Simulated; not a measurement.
Computed with DFT PBE, scalar-relativistic, plane waves, PAW. Settings: cutoff 420 eV, Γ-centred meshes spaced at most about 0.3 Å⁻¹, and about 0.25 Å⁻¹ or finer for metals (2π included), Gaussian smearing. No spin polarisation.

These are static total energies at zero pressure.

Two forms of Te5Pd were relaxed alike.

A.

Space group F-43m (No. 216). a = 8.855 Å, b = 8.855 Å, c = 8.855 Å, α = 90.00°, β = 90.00°, γ = 90.00°
```json
{"atom": "Te", "site": "16e", "symmetry": ".3m", "x": "0.1250", "y": "0.3750", "z": "0.1250"}
{"atom": "Te", "site": "4d", "symmetry": "-43m", "x": "0.2500", "y": "0.2500", "z": "0.7500"}
{"atom": "Pd", "site": "4a", "symmetry": "-43m", "x": "0.0000", "y": "0.0000", "z": "0.0000"}
```

B.

Space group P-43m (No. 215). a = 6.258 Å, b = 6.258 Å, c = 6.258 Å, α = 90.00°, β = 90.00°, γ = 90.00°
```csv
atom,site,symmetry,x,y,z
Te,4e,.3m,0.7639,0.7639,0.7639
Te,1b,-43m,0.5000,0.5000,0.5000
Pd,1a,-43m,0.0000,0.0000,0.0000
```

Question: Which would you expect to be lower, and how large is the difference?

Answer: B is lower, by 184 meV/atom. A has space group F-43m (No. 216), 28.9 Å³/atom and no gap on its mesh; B has space group P-43m (No. 215), 40.8 Å³/atom and no gap. Counting Te atoms around Pd (those within 1.25 times the shortest such distance or 1.15 times the sum of covalent radii, 1.27 where that leaves under three; the shortest distance is added where it exceeds 1.18 times the sum of covalent radii), A has Pd 16 from 3.7 Å and B has Pd 4. B holds Te–Te units of three or more atoms (shortest 2.86 Å); in A the shortest Te–Te distance is 3.13 Å, near bonding range too. The lower one is the more open, so pressure narrows the difference. Even the lower one lies +0.46 eV/atom against the reference forms of the elements (uncorrected), so neither is stable at this level. Both come from invented guesses. The lowest form computed isn't among them: it has space group R32 (No. 155), 29.6 Å³/atom and lies 0.38 eV/atom below the best shown.

These runs have no spin–orbit coupling, which can matter for Te. Cells relaxed within their symmetry can be saddle points. Some candidate types were left out of the draw beforehand, so a known form may be missing.
